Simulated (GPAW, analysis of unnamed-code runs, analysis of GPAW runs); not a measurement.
## N-H pair in ZnSe: local vibrational mode against experiment (GPAW)

Aim: the local vibrational mode of the N-H pair in ZnSe, to be set beside the measurement. Set-up: PBEsol, plane waves 500 eV, 32-site cell, PBEsol lattice, k: the single point 1/4 1/4 1/4. The model is a cell of 32 host atoms with N put on another atom's site and H put in between. The frequencies come from force constants among the defect atom and its neighbours, with the masses of the isotopes named. A local or semilocal functional is the cheapest first rung.

Measured beforehand: N-H stretch, 1H: 3194 cm⁻¹ at 9 K, by FTIR absorption and Raman spectroscopy (quoted in “Hydrogen in Compound Semiconductors”, 1993, E.E. Haller, quoting earlier work). N-H wag, 1H: 783 cm⁻¹ at 9 K, by FTIR absorption and Raman spectroscopy (quoted in “Hydrogen in Compound Semiconductors”, 1993, E.E. Haller, quoting earlier work).

Main program and level: GPAW 26.7.0; GPAW plane-wave PAW DFT, PBEsol; relaxation of all atoms of a defect supercell.

## 1. Set-up

The cell holds 33 atoms: 16 Zn, 15 Se, 1 N and 1 H. Cell: a = 9.757 Å, b = 9.757 Å, c = 9.757 Å, α = 109.5°, β = 109.5°, γ = 109.5°. It derives from ZnSe (space group F-43m). Nearest the centre at fractional (0.460, 0.710, 0.460): H33 at 0.38 Å, N28 at 0.62 Å, Zn7 at 2.50 Å, Zn16 at 2.58 Å, Zn9 at 2.59 Å, Zn12 at 2.60 Å, Se22 at 3.68 Å, Se19 at 3.68 Å.

The host's primitive cell comes from a first run (GPAW plane-wave PAW DFT, PBEsol; relaxation of cell and atoms of a defect-free cell): vectors of 3.983, 3.983 and 3.983 Å. That is 22.34 Å³ an atom, 1.8 % under the diffraction cell's volume. The supercell is built on it.

## 2. Relaxation, charge 0

Every later number rests on the structure around the defect, so the atoms are relaxed at the host's lattice first.

run.py

```python
import numpy as np
from ase.io import read, write
from ase.parallel import parprint, world
from gpaw import GPAW, PW
from gpaw import setup_paths
from ase.optimize import BFGS

setup_paths.insert(0, '.')
atoms = read('POSCAR')
calc = GPAW(mode=PW(500),
            xc='PBEsol',
            kpts=[[0.25, 0.25, 0.25]],
            occupations={'name': 'fermi-dirac', 'width': 0.01},
            nbands=152,
            convergence={'density': 1e-05, 'forces': 0.001},
            maxiter=150,
            symmetry='off',
            txt='gpaw.txt')
atoms.calc = calc
opt = BFGS(atoms, trajectory='relax.traj', logfile='-')
done = opt.run(fmax=0.01, steps=80)
parprint('Converged:', done)
energy = atoms.get_potential_energy()
forces = atoms.get_forces()
parprint(f'Energy: {energy:.6f} eV, largest force {np.linalg.norm(forces, axis=1).max():.4f} eV/A')
calc.write('gs.gpw')
write('final.xyz', atoms)
for s in range(calc.get_number_of_spins()):
    parprint('Levels (eV), spin', s, calc.get_eigenvalues(kpt=0, spin=s)[-16:].round(3))
```

POSCAR

```
Zn Se N  Se H 
 1.0000000000000000
    -5.6329500685401630    5.6329500685401639   -5.6329500685401639
     5.6329500685401639    5.6329500685401639    5.6329500685401639
     5.6329500685401639   -5.6329500685401630   -5.6329500685401630
 Zn  Se  N   Se  H  
  16  11   1   4   1
Direct
 -0.0024890798278326 -0.0014937846210826 -0.0014562268964892
 -0.0012514826206090  0.2492015096729105  0.7510862631319192
  0.0024046408901990  0.5012528775759533  0.5006318329765443
  0.0019833298458939  0.7502373986571181  0.2497039018653512
  0.2519173401724220 -0.0003624044878774  0.7500711127549293
  0.2504682545381500  0.2520793474982579  0.4998346031958711
  0.2048716277156151  0.4523887775774779  0.2039068794309153
  0.2498651090666630  0.7477945852475431 -0.0004238134383711
  0.5010939820759849 -0.0000824039268704  0.4985901614875595
  0.5014182613833641  0.2510275360178230  0.2524799012351863
  0.4998510555900550  0.4999227114952755 -0.0021217024090366
  0.5020898162638572  0.7501618179950076  0.7515234304193812
  0.7480048947518991  0.0000177545608153  0.2485457947963055
  0.7480218454564384  0.2477049880737228 -0.0017026079487540
  0.7516092616643740  0.4993760834661611  0.7511418519706300
  0.7477838044311695  0.7483658051560984  0.4978908660153048
  0.0014291836859712 -0.0010707477483000  0.7500351122492473
  0.0021038938463324  0.2501494913801207  0.5014772542497045
 -0.0009690868456987  0.4978917296398622  0.2500843827614361
  0.0016307393306852  0.7494519018937847  0.0012422136885541
  0.2516647161747017  0.0018549853801237  0.5023669736944614
  0.2495356396845624  0.2493592783666062  0.2516090091066221
  0.2512937979925638  0.4994009922455351 -0.0010746788073169
  0.2504743869039937  0.7517469502832704  0.7521638126638891
  0.4986130783077599 -0.0002230552518819  0.2478131766670328
  0.5014611579752114  0.2507309374591253  0.0023976669039330
  0.5002770964457390  0.4991206933602083  0.7515964843284186
  0.5242815360991482  0.7731459437403635  0.5239988441593187
  0.7489249494219771  0.0009060070169347  0.0012003788204260
  0.7479570136132819  0.2477180760708632  0.7486444559970072
  0.7516596291354123  0.4996970279550554  0.5015591214546704
  0.7494554052597656  0.7497421106909231  0.2517335547502609
  0.4224845885702413  0.6709189085934487  0.4201431680634895
```

Launch:

```bash
gpaw-setup -f PBEsol H N Se Zn
OMP_NUM_THREADS=1 mpirun -n 4 gpaw python run.py > stdout
```

Log:

```text
__  _  _
 | _ |_)|_||  |
 |__||  | ||/\| - 26.7.0

Input parameters:
  mode=PW(ecut=500.0),
  convergence={'density': 1e-05, 'forces': 0.001},
  kpts=KPoints(kpts=array([[0.25, 0.25, 0.25]])),
  maxiter=150,
  nbands=152,
  occupations=Occupations(name='fermi-dirac', width=0.01),
  symmetry=Symmetry(point_group=False, time_reversal=False),
  xc=XC(name='PBEsol')

Diagonalizing LCAO Hamiltonian
Converting LCAO to pw mode

                                 Se
                              Zn

                                    Zn
                          Se
                       Zn      Se
                            Zn
                   Se           H N
                Zn  Zn        Zn  Zn
                        Se             Se
                      Zn            Zn
            Se            Se  Se
                 Se        Zn
               Zn            ZnSZn
                       Se
                    Zn
                        Se  Se
                         Zn

Atoms  # Å, Bohr magnetons
|    | symbol |         x |         y |         z |    initial magnetic moments |
|----|--------|-----------|-----------|-----------|-----------------------------|
|  0 |     Zn | -0.002596 | -0.014232 |  0.013809 | ( 0.0000,  0.0000,  0.0000) |
|  1 |     Zn |  5.641621 | -2.834141 | -2.820042 | ( 0.0000,  0.0000,  0.0000) |
|  2 |     Zn |  5.630021 |  0.017044 | -0.010047 | ( 0.0000,  0.0000,  0.0000) |
|  3 |     Zn |  5.621447 |  2.830652 |  2.808308 | ( 0.0000,  0.0000,  0.0000) |
|  4 |     Zn |  2.804034 | -2.808117 | -5.646192 | ( 0.0000,  0.0000,  0.0000) |
|  5 |     Zn |  2.824619 |  0.015282 | -2.806468 | ( 0.0000,  0.0000,  0.0000) |
|  6 |     Zn |  2.542849 |  2.553718 |  0.245654 | ( 0.0000,  0.0000,  0.0000) |
|  7 |     Zn |  2.802425 |  5.622155 |  2.807199 | ( 0.0000,  0.0000,  0.0000) |
|  8 |     Zn | -0.014568 |  0.013640 | -5.631635 | ( 0.0000,  0.0000,  0.0000) |
|  9 |     Zn |  0.011768 |  2.816283 | -2.832645 | ( 0.0000,  0.0000,  0.0000) |
| 10 |     Zn | -0.011548 |  5.643627 |  0.012355 | ( 0.0000,  0.0000,  0.0000) |
| 11 |     Zn |  5.630671 |  2.820577 | -2.835917 | ( 0.0000,  0.0000,  0.0000) |
| 12 |     Zn | -2.813328 |  2.813528 | -5.613420 | ( 0.0000,  0.0000,  0.0000) |
| 13 |     Zn | -2.827851 |  5.618470 | -2.808669 | ( 0.0000,  0.0000,  0.0000) |
| 14 |     Zn |  2.810328 |  2.815593 | -5.651961 | ( 0.0000,  0.0000,  0.0000) |
| 15 |     Zn |  2.807873 |  5.623142 | -2.801316 | ( 0.0000,  0.0000,  0.0000) |
| 16 |     Se |  4.210828 | -4.222891 | -4.238992 | ( 0.0000,  0.0000,  0.0000) |
| 17 |     Se |  4.222025 | -1.403866 | -1.427568 | ( 0.0000,  0.0000,  0.0000) |
| 18 |     Se |  4.218771 |  1.390428 |  1.401345 | ( 0.0000,  0.0000,  0.0000) |
| 19 |     Se |  4.219437 |  4.223814 |  4.205442 | ( 0.0000,  0.0000,  0.0000) |
| 20 |     Se |  1.422642 | -1.401744 | -4.236974 | ( 0.0000,  0.0000,  0.0000) |
| 21 |     Se |  1.416308 |  1.392949 | -1.418294 | ( 0.0000,  0.0000,  0.0000) |
| 22 |     Se |  1.391522 |  4.234680 |  1.403629 | ( 0.0000,  0.0000,  0.0000) |
| 23 |     Se |  7.060545 |  1.408562 | -1.413258 | ( 0.0000,  0.0000,  0.0000) |
| 24 |     Se | -1.414000 |  1.411487 | -4.205838 | ( 0.0000,  0.0000,  0.0000) |
| 25 |     Se | -1.398845 |  4.223555 | -1.425857 | ( 0.0000,  0.0000,  0.0000) |
| 26 |     Se |  4.227192 |  1.395852 | -4.240219 | ( 0.0000,  0.0000,  0.0000) |
| 27 |      N |  4.353500 |  4.356685 | -1.549819 | ( 0.0000,  0.0000,  0.0000) |
| 28 |     Se | -4.206792 |  4.216999 | -4.220315 | ( 0.0000,  0.0000,  0.0000) |
| 29 |     Se |  1.399256 |  1.391511 | -7.034898 | ( 0.0000,  0.0000,  0.0000) |
| 30 |     Se |  1.405965 |  4.223572 | -4.244550 | ( 0.0000,  0.0000,  0.0000) |
| 31 |     Se |  1.419618 |  7.026902 | -1.416388 | ( 0.0000,  0.0000,  0.0000) |
| 32 |      H |  3.766064 |  3.792442 | -0.967227 | ( 0.0000,  0.0000,  0.0000) |

Unit cell  # Å
| periodic |         x |         y |         z |  lengths |     angles |
|----------|-----------|-----------|-----------|----------|------------|
|      yes | -5.632950 |  5.632950 | -5.632950 | 9.756556 | 109.471221 |
|      yes |  5.632950 |  5.632950 |  5.632950 | 9.756556 | 109.471221 |
|      yes |  5.632950 | -5.632950 | -5.632950 | 9.756556 | 109.471221 |

Number of symmetries: 1
Symmetry operations  # r_c * U_cc + t_c -> r_c
|   | kind |            matrix            |
|---|------|------------------------------|
| 0 |  E   |  1, 0, 0,  0, 1, 0,  0, 0, 1 |

BZ-sampling:
  Number of BZ points: 1
  Number of IBZ points: 1

K-points  # in reciprocal-cell coordinates
|   |                                coordinates |     weight |
|---|--------------------------------------------|------------|
| 0 | (  0.25000000,   0.25000000,   0.25000000) | 1.00000000 |

Plane wave coefficients: 18060
Cutoff: 500.0 eV

Spin-components: 1 (collinear spins)
Bands:           152
Projectors:      179
Spin-degeneracy: 2
Datatype:        complex128

Density:
  Valence electrons: 288.0
  Components: 1
  Grid points: [54 54 54]
  Charge: 0.0  # |e|

Potential:
  Grid points: [54 54 54]

species:
  Zn:
    name:    Zinc
    Z:       30.0
    valence: 12
    core:    18
    charge:  0.0  # [|e|]
    compensation charges:
      type: gauss
      rc: 0.37  # [Å]
      lmax: 2
    cutoffs:
      filter: 2.14  # [Å]
      core: 2.28  # [Å]
    projectors
    | kind |    occ | energy [eV] | rcut [Å] |
    |------|--------|-------------|----------|
    |   4s |  2.000 |      -5.996 |    1.286 |
    |   4p |  0.000 |      -1.076 |    1.270 |
    |   3d | 10.000 |     -10.170 |    1.180 |
    |    s |        |      21.215 |    1.286 |
    |    p |        |      26.135 |    1.270 |
    |    d |        |      17.041 |    1.180 |

    Using partial waves for Zn as LCAO basis

  Se:
    name:    Selenium
    Z:       34.0
    valence: 6
    core:    28
    charge:  0.0  # [|e|]
    compensation charges:
      type: gauss
      rc: 0.27  # [Å]
      lmax: 2
    cutoffs:
      filter: 1.77  # [Å]
      core: 2.67  # [Å]
    projectors
    | kind |    occ | energy [eV] | rcut [Å] |
    |------|--------|-------------|----------|
    |   4s |  2.000 |     -17.281 |    0.847 |
    |   4p |  4.000 |      -6.511 |    1.005 |
    |    s |        |       9.930 |    0.847 |
    |    p |        |      20.700 |    1.005 |
    |    d |        |       0.000 |    0.847 |

    Using partial waves for Se as LCAO basis

  N:
    name:    Nitrogen
    Z:       7.0
    valence: 5
    core:    2
    charge:  0.0  # [|e|]
    compensation charges:
      type: gauss
      rc: 0.18  # [Å]
[...]
| 27 |      N |  4.414487 |  4.417941 | -1.607184 | ( 0.0000,  0.0000,  0.0000) |
[...]
| 32 |      H |  3.814294 |  3.819677 | -1.008632 | ( 0.0000,  0.0000,  0.0000) |

Unit cell  # Å
| periodic |         x |         y |         z |  lengths |     angles |
|----------|-----------|-----------|-----------|----------|------------|
|      yes | -5.632950 |  5.632950 | -5.632950 | 9.756556 | 109.471221 |
|      yes |  5.632950 |  5.632950 |  5.632950 | 9.756556 | 109.471221 |
|      yes |  5.632950 | -5.632950 | -5.632950 | 9.756556 | 109.471221 |

Initialization done in: 1.179 s

convergence criteria:
- Maximum integral of absolute [dens]ity change: 1e-05 electrons / valence electron
- Maximum change in the atomic [forces] across last 2 cycles: 0.001 eV/Ang OR
Maximum error relative to the maximum force is below inf
- Maximum [total energy] change in last 3 cyles: 0.0005 eV / valence electron
- Maximum integral of absolute [eigenst]ate change: 4e-08 eV^2 / valence electron
maximum number of iterations: 150

SCF iterations
|iter     | |      energy | eigst |  dens |force |
|---------|-|-------------|-------|-------|------|
|iter:   1| | -114.732302c| -4.38 |       |      |
|iter:   2| | -114.732302c| -5.38 | -4.32 |      |
|iter:   3| | -114.732295c| -5.53 | -4.36 |      |
|iter:   4| | -114.732295c| -6.11 | -4.75 |      |
|iter:   5| | -114.732295c| -6.68 | -5.04c|      |
|iter:   6| | -114.732295c| -7.44c| -5.38c|-1.95 |
|iter:   7| | -114.732295c| -7.74c| -5.81c|-3.25c|

Converged in 7 steps
SCF loop duration: 23.740 s (3.391 s/step)
Energy contributions relative to reference atoms: (reference = -1773527.118338)

Energy contributions:
  Kinetic:         173.179624
  Coulomb:        -145.818368
  Zero:             -0.928035
  External:          0.000000
  Xc:             -141.165516
  Entropy:          -0.000000
  Spinorbit:         0.000000
  ----------------------------
  Free energy:    -114.732295
  Extrapolated:   -114.732295

dipole moment: (120.436219, 120.637908, -39.600807)  # |e|*Ang

Fermi level: 4.619
Eigenvalues  # (at kpt = [0.250, 0.250, 0.250])
| band index |      eig [eV] | occ [0-2] |
|------------|---------------|-----------|
[...]
|        ... |               |           |
[...]
Gap: 2.715 eV
Transition (v -> c):
  (s=0, k=0, n=143, [0.25, 0.25, 0.25]) -> (s=0, k=0, n=144, [0.25, 0.25, 0.25])
No difference between direct/indirect transitions

Forces  # eV/Ang
|        x |        y |        z |
|----------|----------|----------|
[...]
Se
                              Zn

                                   Zn
                          Se
                       Zn      Se
                           Zne
                   Se          H N
                Zn  Zn         Zn Zn
                        Se            Se
                     Zn            Zn
            Se            Se Se
                           Zn  Se
               ZnSe         Zn  Zn
                      Se

                   Zn   Se  Se
                         Zn

Atoms  # Å, Bohr magnetons
|    | symbol |         x |         y |         z |    initial magnetic moments |
|----|--------|-----------|-----------|-----------|-----------------------------|
[...]
|  8 |     Zn | -0.159839 | -0.157896 | -5.942038 | ( 0.0000,  0.0000,  0.0000) |
|  9 |     Zn | -0.023008 |  2.838971 | -2.887244 | ( 0.0000,  0.0000,  0.0000) |
| 10 |     Zn | -0.023601 |  5.698020 | -0.028927 | ( 0.0000,  0.0000,  0.0000) |
| 11 |     Zn |  5.472889 |  3.119831 | -2.664314 | ( 0.0000,  0.0000,  0.0000) |
| 12 |     Zn | -2.846804 |  2.777386 | -5.609156 | ( 0.0000,  0.0000,  0.0000) |
| 13 |     Zn | -2.812993 |  5.605945 | -2.796079 | ( 0.0000,  0.0000,  0.0000) |
| 14 |     Zn |  2.785681 |  2.786476 | -5.600452 | ( 0.0000,  0.0000,  0.0000) |
| 15 |     Zn |  3.118389 |  5.475959 | -2.665525 | ( 0.0000,  0.0000,  0.0000) |
[...]
| 23 |     Se |  6.977934 |  1.479085 | -1.453453 | ( 0.0000,  0.0000,  0.0000) |
| 24 |     Se | -1.370507 |  1.346575 | -4.300903 | ( 0.0000,  0.0000,  0.0000) |
| 25 |     Se | -1.410600 |  4.200307 | -1.390229 | ( 0.0000,  0.0000,  0.0000) |
| 26 |     Se |  4.262385 |  1.478743 | -4.169173 | ( 0.0000,  0.0000,  0.0000) |
| 27 |      N |  4.414639 |  4.418046 | -1.607357 | ( 0.0000,  0.0000,  0.0000) |
| 28 |     Se | -4.237509 |  4.230539 | -4.218988 | ( 0.0000,  0.0000,  0.0000) |
| 29 |     Se |  1.395333 |  1.396000 | -7.053466 | ( 0.0000,  0.0000,  0.0000) |
| 30 |     Se |  1.477664 |  4.263404 | -4.169634 | ( 0.0000,  0.0000,  0.0000) |
| 31 |     Se |  1.477851 |  6.980072 | -1.453303 | ( 0.0000,  0.0000,  0.0000) |
| 32 |      H |  3.814832 |  3.819969 | -1.008979 | ( 0.0000,  0.0000,  0.0000) |

Unit cell  # Å
| periodic |         x |         y |         z |  lengths |     angles |
|----------|-----------|-----------|-----------|----------|------------|
|      yes | -5.632950 |  5.632950 | -5.632950 | 9.756556 | 109.471221 |
|      yes |  5.632950 |  5.632950 |  5.632950 | 9.756556 | 109.471221 |
|      yes |  5.632950 | -5.632950 | -5.632950 | 9.756556 | 109.471221 |

Initialization done in: 1.169 s

convergence criteria:
- Maximum integral of absolute [dens]ity change: 1e-05 electrons / valence electron
- Maximum change in the atomic [forces] across last 2 cycles: 0.001 eV/Ang OR
Maximum error relative to the maximum force is below inf
- Maximum [total energy] change in last 3 cyles: 0.0005 eV / valence electron
- Maximum integral of absolute [eigenst]ate change: 4e-08 eV^2 / valence electron
maximum number of iterations: 150

SCF iterations
|iter     | |      energy | eigst |  dens |force |
|---------|-|-------------|-------|-------|------|
|iter:   1| | -114.732314c| -4.58 |       |      |
|iter:   2| | -114.732314c| -5.61 | -4.44 |      |
|iter:   3| | -114.732309c| -5.67 | -4.48 |      |
|iter:   4| | -114.732309c| -6.34 | -4.88 |      |
|iter:   5| | -114.732309c| -6.85 | -5.15c|      |
|iter:   6| | -114.732309c| -7.66c| -5.54c|-1.78 |
|iter:   7| | -114.732309c| -7.48c| -5.86c|-3.28c|

Converged in 7 steps
SCF loop duration: 21.868 s (3.124 s/step)
Energy contributions relative to reference atoms: (reference = -1773527.118338)

Energy contributions:
  Kinetic:         173.198495
  Coulomb:        -145.832617
  Zero:             -0.928029
  External:          0.000000
  Xc:             -141.170158
  Entropy:          -0.000000
  Spinorbit:         0.000000
  ----------------------------
  Free energy:    -114.732309
  Extrapolated:   -114.732309

dipole moment: (120.434888, 120.633986, -39.566466)  # |e|*Ang

Fermi level: 4.619
Eigenvalues  # (at kpt = [0.250, 0.250, 0.250])
| band index |      eig [eV] | occ [0-2] |
|------------|---------------|-----------|
[...]
|        ... |               |           |
[...]
|        144 |         6.072 |     0.000 |
|        145 |         6.332 |     0.000 |
|        146 |         6.501 |     0.000 |
|        147 |         6.501 |     0.000 |
|        148 |         6.770 |     0.000 |
|        149 |         7.164 |     0.000 |
|        150 |         7.348 |     0.000 |
|        151 |         7.348 |     0.000 |

Gap: 2.715 eV
Transition (v -> c):
  (s=0, k=0, n=143, [0.25, 0.25, 0.25]) -> (s=0, k=0, n=144, [0.25, 0.25, 0.25])
No difference between direct/indirect transitions

Forces  # eV/Ang
|        x |        y |        z |
|----------|----------|----------|
[...]
|  0.00021 | -0.00184 |  0.00250 |  # Se  25
|  0.00237 | -0.00069 | -0.00115 |  # Se  26
|  0.00487 | -0.00565 |  0.00635 |  # N   27
|  0.00011 | -0.00330 | -0.00191 |  # Se  28
|  0.00249 |  0.00184 |  0.00270 |  # Se  29
|  0.00134 |  0.00242 |  0.00038 |  # Se  30
| -0.00076 | -0.00112 | -0.00184 |  # Se  31
|  0.00133 | -0.00034 |  0.00002 |  # H   32

# Writing to gs.gpw (mode='')
```

The job ended after 21 min (4 MPI ranks of Arm Neoverse V1, shared host; peak memory 1.4 GiB).

(Continued in part 2 of 2.)

[Logs are printed without paths, hosts, clocks, repeated set-up lines and the standing remarks that a program may print on its own settings, such as how far it seeks lower states.]

[Hosts, paths, dates, database ids (printed as entryN), source tags and the programs' standing remarks are cut or masked in the printed files.]

[For some hosts the program warned that the k-mesh of the response run may be too coarse for force constants and the static dielectric constant; such warnings are not shown here.]
